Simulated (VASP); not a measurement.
# Al: formation energy: vacancy of Al

Al, defect, 26 atoms in the cell. PBE, supercell with a point defect; PAW potentials Al (PBE set).

Defect: vacancy of Al; Atoms relaxed: yes.

## Input

INCAR.step1:
```
ALGO = Normal
EDIFF = 1E-7
EDIFFG = -0.005
ENCUT = 360
IBRION = 2
ISIF = 3
ISMEAR = 1
KPAR = 4
LASPH = T
LCHARG = F
LREAL = F
LWAVE = F
NELM = 100
NSW = 30
PREC = Accurate
SIGMA = 0.15
```

INCAR.step2:
```
ALGO = Normal
EDIFF = 1E-6
ENCUT = 300
ISMEAR = 1
ISYM = 2
KPAR = 2
LASPH = T
LCHARG = F
LREAL = Auto
LWAVE = F
NCORE = 4
NELM = 100
PREC = Accurate
SIGMA = 0.15
```

INCAR.step3, as INCAR.step2 but for:
```
- ISYM = 2
+ EDIFFG = -0.04
+ IBRION = 2
+ ISYM = 0
+ NELMIN = 5
+ NSW = 60
+ POTIM = 0.3
```

KPOINTS.step1:
```
k-points
0
Gamma
  14 14 14
```

KPOINTS.step2:
```
k-points
0
Gamma
  2 2 2
```

POSCAR.step1:
```
Al
1.0
    0.0000000000      2.0248050000      2.0248050000
    2.0248050000      0.0000000000      2.0248050000
    2.0248050000      2.0248050000      0.0000000000
Al
1
Direct
    0.0000000000      0.0000000000      0.0000000000
```

POSCAR.step2:
```
Al
1.0
    0.0000000000      6.0528650931      6.0528650931
    6.0528650931      0.0000000000      6.0528650931
    6.0528650931      6.0528650931      0.0000000000
Al
27
Direct
    0.0000000000      0.0000000000      0.0000000000
    0.0000000000      0.0000000000      0.3333333330
    0.0000000000      0.0000000000      0.6666666670
    0.0000000000      0.3333333330      0.0000000000
    0.0000000000      0.3333333330      0.3333333330
    0.0000000000      0.3333333330      0.6666666670
    0.0000000000      0.6666666670      0.0000000000
    0.0000000000      0.6666666670      0.3333333330
    0.0000000000      0.6666666670      0.6666666670
    0.3333333330      0.0000000000      0.0000000000
    0.3333333330      0.0000000000      0.3333333330
    0.3333333330      0.0000000000      0.6666666670
    0.3333333330      0.3333333330      0.0000000000
    0.3333333330      0.3333333330      0.3333333330
    0.3333333330      0.3333333330      0.6666666670
    0.3333333330      0.6666666670      0.0000000000
    0.3333333330      0.6666666670      0.3333333330
    0.3333333330      0.6666666670      0.6666666670
    0.6666666670      0.0000000000      0.0000000000
    0.6666666670      0.0000000000      0.3333333330
    0.6666666670      0.0000000000      0.6666666670
    0.6666666670      0.3333333330      0.0000000000
    0.6666666670      0.3333333330      0.3333333330
    0.6666666670      0.3333333330      0.6666666670
    0.6666666670      0.6666666670      0.0000000000
    0.6666666670      0.6666666670      0.3333333330
    0.6666666670      0.6666666670      0.6666666670
```

POSCAR.step3:
```
Al
1.0
    0.0000000000      6.0528650931      6.0528650931
    6.0528650931      0.0000000000      6.0528650931
    6.0528650931      6.0528650931      0.0000000000
Al
26
Direct
    0.0012638640      0.0029655380      0.3311938510
    0.9990830790      0.0033124810      0.6640480720
    0.9964975260      0.3321933770      0.0097639710
    0.0000000000      0.3333333330      0.3333333330
    0.0022633910      0.3313508010      0.6602895210
    0.0028416290      0.6555975290      0.9957045140
    0.9995704510      0.6649980350      0.3301612820
    0.0000000000      0.6666666670      0.6666666670
    0.3349937040      0.9974970530      0.0052289290
    0.3333333330      0.0000000000      0.3333333330
    0.3277822430      0.0078805660      0.6678231440
    0.3333333330      0.3333333330      0.0000000000
    0.3333333330      0.3333333330      0.3333333330
    0.3333333330      0.3333333330      0.6666666670
    0.3282117920      0.6668814410      0.0057493430
    0.3333333330      0.6666666670      0.3333333330
    0.3333333330      0.6666666670      0.6666666670
    0.6689300580      0.9991904660      0.9947132470
    0.6687813680      0.9968279480      0.3298308600
    0.6666666670      0.0000000000      0.6666666670
    0.6667657930      0.3355802030      0.0013216880
    0.6666666670      0.3333333330      0.3333333330
    0.6666666670      0.3333333330      0.6666666670
    0.6666666670      0.6666666670      0.0000000000
    0.6666666670      0.6666666670      0.3333333330
    0.6666666670      0.6666666670      0.6666666670
```

Commands (each step's output is kept before the next begins):
```
cat potpaw_PBE.64/Al/POTCAR > POTCAR
cp INCAR.step1 INCAR
cp KPOINTS.step1 KPOINTS
cp POSCAR.step1 POSCAR
mpirun -np 8 vasp_std > vasp.out
rm WAVECAR CHG
cp INCAR.step2 INCAR
cp KPOINTS.step2 KPOINTS
cp POSCAR.step2 POSCAR
mpirun -np 8 vasp_std > vasp.out
rm WAVECAR CHG
cp INCAR.step3 INCAR
cp POSCAR.step3 POSCAR
mpirun -np 8 vasp_std > vasp.out
```

## Result

- Formation energy (eV): 0.71
- Pressure added in the cell (GPa): -1.3

Elements' reference energies:

| Element | eV/atom |
|---|---|
| Al | -3.807 |

Supercell on the primitive cell's vectors: (3 0 0), (0 3 0), (0 0 3).

Limits: in a cell of 27 atoms the defect feels its images, and a larger cell can move the energy by tenths of an eV.

VASP 6.6.1 took 109 s on 8 cores (Intel Xeon Platinum 8488C (Sapphire Rapids)), a shared host.
